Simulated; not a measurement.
## Trial structures of Sn3TeS2: starts and ends

Method: DFT PBE, scalar-relativistic, plane waves, PAW. All cells share a 420 eV cutoff and Γ-centred k meshes spaced about 0.3 Å⁻¹ or finer (0.25 for metals, 2π included). No spin polarisation in the final relaxations.

Each guess was relaxed in cell and atoms at zero pressure, within the symmetry of its start. All energies are static (0 K, no zero-point motion). Coordination counts S or Te atoms around Sn (for each partner element, those within 1.25 times its shortest distance or 1.15 times the sum of covalent radii, where it is the nearest in units of that sum or under 1.3; a plus sign parts groups by distance over the sum of covalent radii; the shortest distance is added where it exceeds 1.18 times the sum of covalent radii; a slash parts the counts of unlike sites).

```csv
guess,made from,start group,V start (Å³/atom),end group,V end (Å³/atom),coordination at the end,gap on mesh (eV),E over the lowest end (meV/atom)
1,a cell proposed by chemical analogy,I4/mmm,26.3,I4/mmm,27.9,Sn 6,0.02,43
2,a cell proposed by chemical analogy,Immm,26.3,Immm,27.7,Sn 6,0.05,26
3,Ti2CuSb3 type,P-4m2,25.2,?,?,?,?,?
4,a cell proposed by chemical analogy,Cmcm,26.3,Cmcm,28.1,Sn 1+4/5,0.24,34
5,Dy2Ga3Ni type,P3m1,28.3,P3m1,33.9,Sn 3,0.10,51
6,a cell proposed by chemical analogy,P-3m1,26.4,P-3m1,27.4,Sn 6/6 from 3.0 Å,0.20,0
```

Guess 3 as it starts:

```
Sn Te S
1.0
     4.11450    0.00000    0.00000
     0.00000    4.11450    0.00000
     0.00000    0.00000    8.94000
Sn Te S
3 1 2
Direct
  0.50000 0.00000 0.62505
  0.00000 0.50000 0.37495
  0.50000 0.50000 0.00000
  0.00000 0.00000 0.00000
  0.50000 0.00000 0.26261
  0.00000 0.50000 0.73739
```

Q: Fill in the missing row: what does this guess relax into, and where does it rank?

A: It ends in space group P-4m2 (No. 115), with a = 4.241 Å, c = 9.611 Å, 28.8 Å³/atom and no gap. It lies 111 meV/atom over the lowest end, above guess 5 and so the highest of the set. Counting S or Te atoms around Sn, this end has Sn 4/1+4 and the lowest (guess 6) has Sn 6/6 from 3.0 Å.

```cif
data_structure
_symmetry_space_group_name_H-M 'P-4m2'
_symmetry_Int_Tables_number 115
_cell_length_a 4.2407
_cell_length_b 4.2407
_cell_length_c 9.6105
_cell_angle_alpha 90.000
_cell_angle_beta 90.000
_cell_angle_gamma 90.000
_cell_volume 172.83
loop_
_atom_site_label
_atom_site_type_symbol
_atom_site_symmetry_multiplicity
_atom_site_Wyckoff_symbol
_atom_site_fract_x
_atom_site_fract_y
_atom_site_fract_z
_atom_site_occupancy
Sn1 Sn 2 g 0.50000 0.00000 0.64430 1
Sn2 Sn 1 b 0.50000 0.50000 0.00000 1
Te1 Te 1 a 0.00000 0.00000 0.00000 1
S1 S 2 g 0.50000 0.00000 0.37445 1
```

Formation energies are uncorrected and refer to the elements' standard structures at the same level. The references include grey tin.

Q: Is the lowest end bound against the elements?

A: Yes: its formation energy is −0.352 eV/atom. Whether it is stable depends on the other phases of the system, which aren't compared here.

For metals, differences of a few meV/atom aren't resolved. Weakly bound directions are ill-defined at this level, which has no dispersion term (Cmcm, P3m1, P-4m2), and this can change margins and order among such cells. These runs have no spin–orbit coupling, which can matter for Te. Kohn–Sham gaps at this level usually fall short of measured ones. The missing spin–orbit coupling can work the other way here. The reference forms of S and Te are held partly by dispersion forces, which this level lacks. The P-3m1 cell has imaginary phonons, to 58i cm⁻¹. Without a clear test, and held by symmetry: Immm, Cmcm, I4/mmm, P3m1 and P-4m2. A lower structure may well exist outside this small set. Some types were kept out of the candidates beforehand, so the set may lack a known form.

Timing: 12 of the runs behind this (inputs of 6 to 12 atoms; 1 unconverged or failed) lasted 14 s to 8.7 min of wall time each (median 2.5 min), on 1 to 4 threads of Arm Neoverse V2. Launch command of the longest: `dft run input.yaml --threads 1 --pin off --max-ram 2560MiB --backend cpu --events-out ev --progress --plain --runs-dir out`. The hosts were shared with other jobs. The program was a development build.
